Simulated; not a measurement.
Computed with an electronic-structure code (plane waves, PAW, 420 eV cutoff): PBE, scalar-relativistic, no spin polarisation, 12×12×12 k-mesh, Gaussian smearing of 0.05 eV; PAW files: the program's generated set soft_2.

A crystal of composition XC, relaxed at this level of theory, gives this pattern between 10° and 80°.

Cu Kα1 powder pattern (kinematic, no thermal factors).
```csv
2θ (°),relative intensity
33.12,78
38.43,100
55.48,59
66.16,29
69.51,18
```

Problem. Which lattice and cell does the pattern come from?

Solution. Cubic, space group Fm-3m (No. 225), a = 4.681 Å, b = 4.681 Å, c = 4.681 Å, α = 90.00°, β = 90.00°, γ = 90.00°. The line positions fix the lattice at most, not the space group, and lines under 1 % of the strongest aren't listed; this is the group of the computed cell.

The calculation on XC, where X is one element, gave:

| Quantity | Value |
| --- | --- |
| Band gap | zero (metallic) |
| Density of states at the Fermi level | 0.72 states/(eV·atom) |
| Formation energy from the elements (0 K, uncorrected) | -0.15 eV/atom |
| Bulk modulus (Birch–Murnaghan) | 153 GPa |
| Pressure derivative B0′ | 4.0 |

Sites: X on 4b, C on 4a.

Problem. Which element is X?
A. V
B. Ca
C. K
D. Sc

Solution. D. X is Sc, so the compound is ScC.

The cell came from substitution into a structure type; whether the compound takes it is for experiment to say.

The cell is a metal with an odd number of electrons, and spin polarisation wasn't tried.

Timing: 8 of the runs behind this (PBE single point; inputs of 2 atoms) took 0.63 to 7.5 s of wall time each (median 0.79 s), on 2 threads of Intel Xeon Platinum 8488C (Sapphire Rapids). Launch command: `dft run input.yaml --threads 2 --pin off --max-ram 2662MiB --backend cpu --events-out ev --progress --plain --runs-dir out`. The hosts were shared, so the times are rough. The program was a development build.
